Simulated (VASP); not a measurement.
Here is a VASP 6.6.1 calculation.

File INCAR:

```
  PREC = Accurate
  ENCUT = 520
  EDIFF = 1E-6
  ISMEAR = -1
  SIGMA = 0.1
  LREAL = F
  LASPH = T
  NELM = 80
  ALGO = Fast
  ISIF = 2
  LWAVE = F
  LCHARG = F
  GGA = RP
  NBANDS = 17
```

The input KPOINTS:

```
Automatic mesh
0
Gamma
  8 8 5
```

The input POSCAR:

```
Ni
1.0
    1.2790130000      2.2153140000      0.0000000000
   -1.2790130000      2.2153140000      0.0000000000
    0.0000000000      0.0000000000      4.0054760000
Ni
2
Direct
    0.3333300000      0.3333400000      0.2500000000
    0.6666600000      0.6666700000      0.7500000000
```

Potentials or basis: VASP PAW PBE potentials, release 64 (Ni).

Command:

```bash
$ cat potpaw_PBE.64/Ni/POTCAR > POTCAR
$ mpirun -np 1 vasp_std > vasp.out
```

Predict the band gap on the k mesh.

none (metal or under the smearing width).

Estimate the pressure.

-1.3 GPa.

Stress tensor (GPa, compression positive):
```
-3.78  0.00  0.00
 0.00 -3.78  0.00
 0.00  0.00  3.77
```

Caveat: the PAW data sets were made with another functional, which shifts forces and pressure a little; the run has no spin polarisation. Spin polarisation is off, so any magnetic state and its effect on volume and gap are missing.

Run time: the RPBE single point behind this (2 atoms in its input) took 22 s of wall time on one MPI rank of AMD EPYC 7R13 (Zen 3). The host was shared with other jobs, which can slow a run.
